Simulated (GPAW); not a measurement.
Runs of GPAW 26.7.0 on CrO2. Symmetry: Fm-3m, No. 225, cubic system. The conventional cell has a = 4.674 Å, b = 4.674 Å, c = 4.674 Å, α = 90.00°, β = 90.00°, γ = 90.00°. Cr (site symmetry m-3m) is surrounded by 8 O at 2.02 Å. O (site symmetry -43m) is surrounded by 4 Cr at 2.02 Å. Measurements of this composition are mostly on another form, of space group No. 136.

| spin | U | fixed moment (μB) | gap on the mesh (eV) | pressure (GPa) | moment (μB) |
| --- | --- | --- | --- | --- | --- |
| collinear, zero start | Cr d U = 8 eV | - | none | 37.8 | 0.00 |
| collinear, ferromagnetic start | Cr d U = 5 eV | 4.0 | - | 42.4 | 4.00 |
| collinear, zero start | Cr d U = 5 eV | - | none | 1.9 | 0.00 |
| collinear, ferromagnetic start | Cr d U = 5 eV | - | 0.04 | 13.1 | (a) |

Alike in all rows: task single point; level PBEsol+U; potentials or basis PAW data sets generated in the run's folder for this functional, pw; cell as given; k mesh 7 × 7 × 7; cutoff (eV) 800; smearing gaussian 0.05 eV.

Task: Fill in the values left out.

Result: (a) 2.00.

Caveats: the run has no moments, though such compounds are often magnetic (some runs); a magnetic state may lie lower (some runs); the pressure on the cell as given is tens of GPa (some runs); a cell with one magnetic atom can't hold antiferromagnetic order, which such compounds often take (some runs); the total moment is fixed, so each spin has its own Fermi level (some runs); an odd mesh through Γ misses points on the zone boundary, where band edges often lie (some runs).

A gap of «none» marks a metal or a gap under the smearing width.

Time and hardware: 4 timed runs behind this (PBEsol+U single point; inputs of 3 atoms) took 34 to 57 s of wall time each, on one thread of Arm Neoverse V1. The hosts were shared, so the times are rough.
